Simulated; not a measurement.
## A series in volume ratio on TiSb

All results are calculated. Plane-wave density functional theory, PAW datasets, Gaussian smearing 0.05 eV: equation of state, the given cell scaled in volume with shape and atoms relaxed at each volume.

The cell before it is scaled or strained (space group P6_3/mmc, No. 194):
```
CELL_PARAMETERS angstrom
3.97930 0.00000 0.00000
-1.98970 3.44620 0.00000
0.00000 0.00000 6.20980
ATOMIC_POSITIONS crystal
Ti 0.00000 0.00000 0.00000
Ti 0.00000 0.00000 0.50000
Sb 0.33330 0.66670 0.25000
Sb 0.66670 0.33330 0.75000
```

Settings of every row: paw set soft_2; functional PBEsol; spin treatment none; moment partition spheres; spin axis none; wave cutoff 420 eV; k mesh 10x10x6; symmetry use detected.

Atom hubbard u: 0 on all atoms.

Limits: the cell comes from a prototype or a list of computed structures and needn't be the stable phase.

```
row  volume ratio  V (Å³/atom)  energy above given cell (meV per atom)  pressure (GPa)
  1          0.96       20.438                                   11.16           4.369
  2          0.98       20.864                                       ?               ?
  3             1       21.289                                       0           0.003
  4          1.02       21.715                                    2.55          -1.863
  5          1.04       22.141                                     9.8          -3.539
```

Question: what energy above given cell and pressure should row 2 give?

Worked fit of energy above given cell. Take u = (V_r/V)^(2/3) − 1 with V_r = 21.502 Å³ an atom, which is twice the finite (Eulerian) strain; such expansions in the strain, on which the Birch-Murnaghan equation of state is built, carry the rest volume and the bulk modulus. The shown rows have u = 0.03441, 0.00666, -0.00655, -0.01933. Least squares give energy above given cell = 0.652 − 193.32 × u + 14492 × u² meV per atom; a straight line predicts inner rows, each left out in turn, worse (root mean square 6.4 against 0.02 meV per atom). The rows lie off it by 0.00, -0.01, 0.01, 0.00. Its lowest point lies at u = 0.0067, or V = 21.29 Å³ an atom, and the curvature there gives the bulk modulus with shape and atoms relaxed, B = (4/9)(1 + u)² E″(u)/V = 98.2 GPa. The withheld row has u = 0.02028, so the fit gives 0.652 − 193.32 × (0.02028) + 14492 × (0.02028)² = 2.69 meV per atom.

The calculation gave 2.68 meV per atom. The fit lies 0.01 meV per atom (0.09 % of the column's range) above it, one unit of the last digit.

Worked fit of pressure. Take u = (V_r/V)^(2/3) − 1 with V_r = 21.502 Å³ an atom, which is twice the finite (Eulerian) strain; such expansions in the strain, on which the Birch-Murnaghan equation of state is built, carry the rest volume and the bulk modulus. The shown rows have u = 0.03441, 0.00666, -0.00655, -0.01933. Least squares give pressure = −0.9549 + 141.247 × u + 391.5 × u² GPa; a straight line predicts inner rows, each left out in turn, worse (root mean square 0.17 against 0.00052 GPa). All shown rows lie on it to the printed digit. The pressure vanishes at u = 0.0066, or V = 21.29 Å³ an atom, and there the bulk modulus with shape and atoms relaxed is B = −V dP/dV = (2/3)(1 + u) dP/du = 98.3 GPa. The withheld row has u = 0.02028, so the fit gives −0.9549 + 141.247 × (0.02028) + 391.5 × (0.02028)² = 2.071 GPa.

The calculation gave 2.074 GPa. The fit lies 0.003 GPa (0.038 % of the column's range) below it; its largest miss of a shown row is 0.000 GPa.

Wall times with 4 atoms in the input, where recorded: PBEsol fixed-volume relaxation (4 runs), 14 to 16 s each; PBEsol single point, 21 s. They ran on 4 threads (processor not recorded). Launch command: `dft run input.yaml --threads 4 --pin off --max-ram 4096MiB --backend cpu --events-out ev --progress --plain --runs-dir out`. Each time covers all that its run computed. The program was a development build.
